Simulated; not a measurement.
## MgCdS, before and after

Recipe of this trial structure of MgCdS: random cell by space group and Wyckoff sites (P4/mmm, No. 123). Lengths were set from tabulated atomic sizes, so they are only a guess.

start.cif

```cif
data_structure
_symmetry_space_group_name_H-M 'P4/mmm'
_symmetry_Int_Tables_number 123
_cell_length_a 3.3539
_cell_length_b 3.3539
_cell_length_c 6.0692
_cell_angle_alpha 90.000
_cell_angle_beta 90.000
_cell_angle_gamma 90.000
_cell_volume 68.27
loop_
_atom_site_label
_atom_site_type_symbol
_atom_site_symmetry_multiplicity
_atom_site_Wyckoff_symbol
_atom_site_fract_x
_atom_site_fract_y
_atom_site_fract_z
_atom_site_occupancy
Mg1 Mg 1 d 0.50000 0.50000 0.50000 1
Cd1 Cd 1 b 0.00000 0.00000 0.50000 1
S1 S 1 c 0.50000 0.50000 0.00000 1
```

All numbers below come from DFT PBE, scalar-relativistic, plane waves, PAW. Cutoff 420 eV, Gaussian smearing, Γ-centred meshes. Cell and atoms relax first on a coarse mesh and then on a converged one. In between, the cell is made exact in the group found at 0.06 Å. The steps can't lower the symmetry of their start. No spin polarisation.

end.cif

```cif
data_structure
_symmetry_space_group_name_H-M 'P4/mmm'
_symmetry_Int_Tables_number 123
_cell_length_a 4.5465
_cell_length_b 4.5465
_cell_length_c 4.5493
_cell_angle_alpha 90.000
_cell_angle_beta 90.000
_cell_angle_gamma 90.000
_cell_volume 94.04
loop_
_atom_site_label
_atom_site_type_symbol
_atom_site_symmetry_multiplicity
_atom_site_Wyckoff_symbol
_atom_site_fract_x
_atom_site_fract_y
_atom_site_fract_z
_atom_site_occupancy
Mg1 Mg 1 d 0.50000 0.50000 0.50000 1
Cd1 Cd 1 b 0.00000 0.00000 0.50000 1
S1 S 1 c 0.50000 0.50000 0.00000 1
```

The symmetry stays P4/mmm (No. 123). The volume per atom grows by 37.7 %, from 22.8 to 31.3 Å³. The shortest distance goes from 2.37 Å (Mg–Cd) to 2.27 Å (Mg–S). The ratio c/a of the conventional cell changes by a factor of 0.55. The energy falls by about 1.2 eV/atom (the start's value is from the coarse mesh).

```
Volume per atom                          : 31.35 Å³
Density                                  : 2.98 g/cm³
Energy over the elements                 : −0.167 eV/atom
Gap on the 8×8×8 mesh of the 3-atom cell : 0.06 eV
```

Energies over the elements count from the elements' standard structures at the same level, with no fitted energy shifts.

The last run used Gaussian smearing of 0.01 eV. The reference form of S is held partly by dispersion forces, which this level lacks. Small gaps are read on the mesh alone, and bands can cross between its points. Symmetry constrained the relaxation, so the result can be a saddle point. In all, the 3 runs took 110 s on 1 thread of Intel(R) Xeon(R) Platinum 8259CL CPU @ 2.50GHz (Skylake/Cascade Lake), on a shared host. Another cell of MgCdS relaxed alike, in P4/nmm, lies 0.51 eV/atom lower, so this cell isn't the stable form at this level.
